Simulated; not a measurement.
# Charge transition levels of Hf started on a B site in zincblende BN

Supercell of 64 atoms (a = 7.212 Å, b = 7.212 Å, c = 7.212 Å, α = 90.00°, β = 90.00°, γ = 90.00°), the single k point (¼, ¼, ¼) without its symmetry partners, the program with PAW and plane waves, without spin–orbit coupling. Each charge state was relaxed with PBEsol; other functionals are single points on PBEsol atoms; where several starts ran, each row takes the lowest. The valence top and gap of the host come from its small cell on a dense mesh, with the band extrema sought between the mesh points, lined up by the mean potential. Energies hold the monopole and alignment terms (assumed dielectric constant 7.1) and put the Fermi level at the host's valence top.

PBEsol (host gap 4.30 eV):

```csv
charge,energy less that of q = +1 (eV),moment (μB),nearest atoms to the placed atom or the middle of the vacant sites (Å)
+1,0.000,0 (no spin),"N 1.88, N 1.88, N 1.88, N 1.91"
0*,4.440,1.0,"N 1.87, N 1.89, N 1.95, N 1.95"
−1*,9.581,0 (no spin),"N 1.85, N 1.87, N 1.99, N 1.99"
```

(1) Where do the PBEsol transition levels lie? A level (q/q′) is [E(q′) − E(q)]/(q − q′).

HSE06 (host gap 5.80 eV):

```tsv
charge	energy less that of q = +1 (eV)	moment (μB)	nearest atoms to the placed atom or the middle of the vacant sites (Å)
+1	0.000	0 (no spin)	N 1.88, N 1.88, N 1.88, N 1.91
0	5.446	1.0	N 1.87, N 1.89, N 1.95, N 1.95
−1	11.851	0 (no spin)	N 1.85, N 1.87, N 1.99, N 1.99
```

(2) Where do the HSE06 transition levels lie? A level (q/q′) is [E(q′) − E(q)]/(q − q′).

(3) By HSE06 the formation energies against the elements at the valence top are 5.64 eV (q = +1), 11.08 eV (q = 0), 17.49 eV (q = −1). Which of these states is stable with the Fermi level 1.45 eV above the valence top?

* the charge sits partly or wholly in a band of the host, so this cell can't place a level with this state, and a match or miss with it says little.

A level within a few tenths of an eV of an edge may be shallow, or near the edge only because that functional's gap is too small. A cell of this size at one k point can't place a shallow carrier.

Semilocal functionals tend to spread a hole or an electron that a hybrid traps, and a hybrid on PBEsol atoms lacks the distortion that traps it.

The alignment term reaches 0.91 eV here, and the levels are uncertain by a good part of that.

By PBEsol the host's top filled band at this k point lies 0.38 eV below the valence top and its lowest empty band 1.15 eV above the conduction edge. A charge in those bands shifts the levels by as much, and the point-charge term doesn't apply to it.

A level outside the gap means that one of its two charge states isn't stable for a Fermi level in the gap, in this cell.

Results:

(1) Among the charges computed, from the valence top: (+1/0) at 4.44 eV (with a starred state), above the gap; (0/−1) at 5.14 eV (with a starred state), above the gap.

(2) Among the charges computed, from the valence top: (+1/0) at 5.45 eV; (0/−1) at 6.41 eV, above the gap.

(3) E(q) + q·E_F gives 7.09 eV (q = +1), 11.08 eV (q = 0), 16.04 eV (q = −1), so q = +1 (charges beyond the list could lie lower).

In HSE06, Hf behaves as a donor: the positive state is the lowest of those computed over most of the gap, and (+1/0) lies high in it at 5.45 eV. This follows from valence. Hf brings four valence electrons to a site that needs three, so giving up the extra one leaves Hf(IV) with an empty 5d shell. The extra electron of the neutral state may occupy a Hf 5d orbital pushed up by antibonding overlap with N 2p, but the moment of 1.0 μB alone doesn't distinguish this from a conduction-band electron.

Hf is much larger than B, and the short Hf–N distances suggest a strongly compressed site. That strain probably contributes much of the 7.09 eV formation energy of the positive state at the stated Fermi level, which argues against appreciable equilibrium solubility under these reference conditions. The negative state was computed only without spin; if both extra electrons occupy Hf 5d orbitals, a triplet could be lower and would bring (0/−1) down.

Wall times, where recorded: PBEsol single point (3 runs, 2 to 12 atoms), 0.5 to 3.6 s each on 7 to 8 threads, plus one NVIDIA GB300 GPU for 2 of the runs; PBEsol relaxation (3 runs, 64 atoms), 19 to 49 s each on one NVIDIA H100 GPU, with 2 threads; HSE06 single point (6 runs, 2 to 64 atoms), 9 s to 12 min each on 2 to 8 threads, plus one NVIDIA GB300 or H100 GPU for 5 of the runs. They ran on 2 to 8 threads of AMD EPYC 7R13 or Arm Neoverse V2 (where recorded), plus one NVIDIA GB300 or H100 GPU for 10 of the runs. Launch command of the longest: `dft run in.yaml --threads 8 --pin off --max-ram 118750MiB --runs-dir r --events-out ev --progress --plain --backend cuda --devices 0,`. Each time covers all that its run computed. Some machines were shared, so the times are rough. The program was a development build.
